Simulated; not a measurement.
A set of 12 reactions (atomization), with CCSD(T)/CBS values in kJ/mol:

```csv
reaction,ΔE
`[SiH3][O][AlH][O][SiH3]` → Al• + 7 H• + 2 O• + 2 Si•,4163.6
`[NH2][Ge][O][SiH3]` → Ge• + 5 H• + N• + O• + Si•,3029.2
`[F][In]([F])[Br]` → Br• + 2 F• + In•,1139.1
`[SeH][SiH]1BS1` → B• + 3 H• + S• + Se• + Si•,2189.3
`O=C1C=CC(=O)O1` → 4 C• + 2 H• + 3 O•,4539.7
`N=C(O)[SiH2][SiH3]` → C• + 7 H• + N• + O• + 2 Si•,4084.9
`FCS[SiH2]Cl` → C• + Cl• + F• + 4 H• + S• + Si•,3021.1
`C[O][Mg][F]` → C• + F• + 3 H• + Mg (atom) + O•,2539.7
`C=CB(Cl)Cl` → B• + 2 C• + 2 Cl• + 3 H•,3209.7
`F[P+](F)(F)[Au-][N]([SiH3])[SiH3]` → Au• + 3 F• + 6 H• + N• + P• + 2 Si•,4619.9
`O[SiH2]O[SiH](Cl)Cl` → 2 Cl• + 4 H• + 2 O• + 2 Si•,3697.9
`NC1=CS1` → 2 C• + 3 H• + N• + S•,2598.2
```

Gas-phase electronic energies from the program, PBE0-D4/def2-TZVP geometries. CCSD(T)/CBS is the MP2 limit (def2-TZVPP, def2-QZVPP) plus CCSD(T) − MP2 in def2-TZVPP, frozen cores. This one scheme is used for every species, atoms too. DFT in def2-TZVPP. B3LYP here is the variant with VWN-RPA as its local correlation; programs differ in this. No spin–orbit coupling; open shells (•) take unrestricted orbitals. Spin–orbit coupling would lower the free atoms: a little for Al, B, C, Cl, F, O, S, Si; clearly for Br, Ge, Se; strongly for In. def2 core potentials past Kr. For Au, Br, Ge, In, Mg, Se outer-core shells are correlated without core-valence functions, so the limit isn't a true one: a few kJ/mol of doubt a bond, and 10 to 20 or more in all where bonds break to atoms. Scalar relativity is left out up to krypton. One conformer a species, not always the lowest.

Question: Give the mean, mean absolute and largest difference (level minus CCSD(T)/CBS, kJ/mol) for: r2SCAN-D4, PBE0-D4, B3LYP-D4, ωB97M-V, B2PLYP, PBE, r2SCAN, B3LYP, HF/def2-TZVPP, SCS-MP2/def2-TZVPP, SCS-MP2/def2-QZVPP, HF/CBS(def2), MP2/CBS(def2), CCSD/CBS(def2). (Best estimate.)

Answer: Computed: 
| level | mean | mean absolute | largest |
| --- | --- | --- | --- |
| r2SCAN-D4 | 6.0 | 26.2 | 70.1 |
| PBE0-D4 | -22.2 | 58.4 | -119.1 |
| B3LYP-D4 | -23.7 | 30.7 | -75.9 |
| ωB97M-V | -0.2 | 22.0 | -36.4 |
| B2PLYP | -51.3 | 51.3 | -111.7 |
| PBE | 32.1 | 68.8 | 258.9 |
| r2SCAN | 0.8 | 27.4 | 65.0 |
| B3LYP | -59.0 | 59.0 | -147.4 |
| HF/def2-TZVPP | -955.2 | 955.2 | -1487.7 |
| SCS-MP2/def2-TZVPP | -50.5 | 50.5 | -79.1 |
| SCS-MP2/def2-QZVPP | 19.5 | 21.1 | 60.7 |
| HF/CBS(def2) | -945.3 | 945.3 | -1469.5 |
| MP2/CBS(def2) | 85.3 | 85.3 | 208.9 |
| CCSD/CBS(def2) | -60.4 | 60.4 | -121.4 |

The largest T1 diagnostic in the set is 0.018, for Al• (customary mark 0.045).

CCSD(T)/CBS is a level of theory with its own doubt, and the functionals carry their triple-zeta basis error, so these figures describe this set and don't rank the functionals.

Wall-clock times of runs on species here (4 to 14 atoms): PBE0-D4/def2-TZVPP single point (12 runs), 1.9 to 8.5 s each on 2 to 4 threads, plus one NVIDIA H100 GPU for 2 of the runs; B97M-V/def2-TZVPP single point (9 runs), 2.9 to 14 s each on 2 to 4 threads, plus one NVIDIA H100 GPU for one of the runs; MP2/def2-QZVPP single point (12 runs), 4.1 to 26 s each on 2 to 4 threads, plus one NVIDIA H100 GPU for 2 of the runs; PBE0-D4/def2-TZVP vibrational analysis (9 runs), 67 s to 3 min each on 2 to 4 threads, plus one NVIDIA H100 GPU for one of the runs. They ran on various AMD EPYC and Arm Neoverse processors (where recorded). Some hosts and some GPUs were shared, and the program was a development build.
